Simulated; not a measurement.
Forms of Ru₂Pt: one energy to predict

The calculation used DFT PBE, scalar-relativistic, plane waves, PAW. All cells share a 420 eV cutoff and Γ-centred k meshes spaced at most about 0.3 Å⁻¹ (about 0.25 or finer for metals, 2π included). No spin polarisation.

All energies are static (0 K, no zero-point motion). Rows are sorted by volume; energies count from the lowest form computed. Coordination counts all near atoms (those within 1.25 times the shortest distance at each site; a plus sign parts nearer from farther groups). The table shows 7 of 10 forms computed.

```
row                       form    source  atoms    coordination  V (Å³/atom)  gap on mesh (eV)  ΔE (meV/atom)
  1                       Cmcm  invented      6    Ru 12, Pt 12         14.4                 0             41
  2                       Immm  invented      3    Ru 12, Pt 12         14.4                 0             24
  3                     I4/mmm  invented      3    Ru 12, Pt 12         14.4                 0              0
  4                   P6_3/mmc  invented      6    Ru 12, Pt 12         14.4                 0             36
  5                      P-3m1  invented      3    Ru 12, Pt 12         14.4                 0             36
  6  MoSi2 (C11b) type, I4/mmm  invented      3  Ru 10, Pt 10+4         14.9                 0              ?
  7                     I4/mmm  invented      3    Ru 6+4, Pt 8         17.3                 0            861
```

The cell of row 6:

```cif
data_structure
_symmetry_space_group_name_H-M 'I4/mmm'
_symmetry_Int_Tables_number 139
_cell_length_a 3.2770
_cell_length_b 3.2770
_cell_length_c 8.3096
_cell_angle_alpha 90.000
_cell_angle_beta 90.000
_cell_angle_gamma 90.000
_cell_volume 89.24
loop_
_atom_site_label
_atom_site_type_symbol
_atom_site_symmetry_multiplicity
_atom_site_Wyckoff_symbol
_atom_site_fract_x
_atom_site_fract_y
_atom_site_fract_z
_atom_site_occupancy
Ru1 Ru 4 e 0.50000 0.50000 0.18000 1
Pt1 Pt 2 a 0.00000 0.00000 0.00000 1
```

Q: Estimate the missing energy, and say where the row ranks.

A: 0.34 eV/atom, which puts it above row 1 and below row 7. Counting all near atoms, row 6 has Ru 10, Pt 10+4 and the lowest form (row 3) has Ru 12, Pt 12.

An observed structure of this formula, if there is one, may be missing.

Spin–orbit coupling, which can matter for Pt, is left out. Cells relaxed within their symmetry can be saddle points. Some types were kept out of the candidates beforehand, so the set may lack a known form.
